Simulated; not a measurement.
Single sheet of Y2CO2 (a trial structure of the M2XT2 fcc type):

```xyz
5
Lattice="3.5119 0.0000 0.0000 -1.7560 3.0414 0.0000 0.0000 0.0000 34.0000" Properties=species:S:1:pos:R:3 pbc="T T F"
Y     0.0000    2.0276   18.7667
Y     1.7560    1.0138   15.2333
C     0.0000    0.0000   17.0000
O     1.7560    1.0138   19.5203
O     0.0000    2.0276   14.4797
```

Method: DFT PBE+D3(BJ), scalar-relativistic, plane waves, PAW. Settings: cutoff 420 eV, Γ-centred mesh 12×12×1 on the computed 10-atom cell, Gaussian smearing of 0.10 eV; no spin polarisation. The sheet is isolated along c (Coulomb cut-off).

Two copies are stacked at this cell; shifts count in fractions of a and b, turns are about the origin, and heights relax. Binding counts from two free sheets, negative where bound; one atom of each layer keeps its place in the plane.

(1) What binding, spacing and gap does each stacking have?

## Answers

(1)
| stacking | binding (meV/Å²) | centre to centre (Å) | between outer atoms (Å) | gap (mesh and path) |
| --- | --- | --- | --- | --- |
| Upper layer shifted by (0, 0) | -81.8 | 6.73 | 1.75 | none (metal or semimetal) |
| Upper layer shifted by (0.333, 0.667) | -14.7 | 8.31 | 3.28 | none (metal or semimetal) |
| Upper layer shifted by (0.667, 0.333) | -20.0 | 7.84 | 2.82 | none (metal or semimetal) |
| Upper layer shifted by (0.5, 0) | -18.1 | 8.00 | 2.98 | none (metal or semimetal) |
| Upper layer turned by 180 degrees and shifted by (0, 0) | -13.5 | 8.39 | 3.36 | none (metal or semimetal) |
| Upper layer turned by 180 degrees and shifted by (0.333, 0.667) | -43.8 | 6.99 | 2.00 | none (metal or semimetal) |
| Upper layer turned by 180 degrees and shifted by (0.667, 0.333) | -43.8 | 6.99 | 2.00 | none (metal or semimetal) |
| Upper layer turned by 180 degrees and shifted by (0.5, 0) | -31.3 | 7.29 | 2.29 | none (metal or semimetal) |

Wall times, where recorded: PBE+D3(BJ) cell relaxation (5 atoms), 27 s; PBE+D3(BJ) relaxation (8 runs, 10 atoms), 81 s to 5.4 min each. They ran on 2 threads (processor not recorded). Each time covers all that its run computed. The program was a development build.
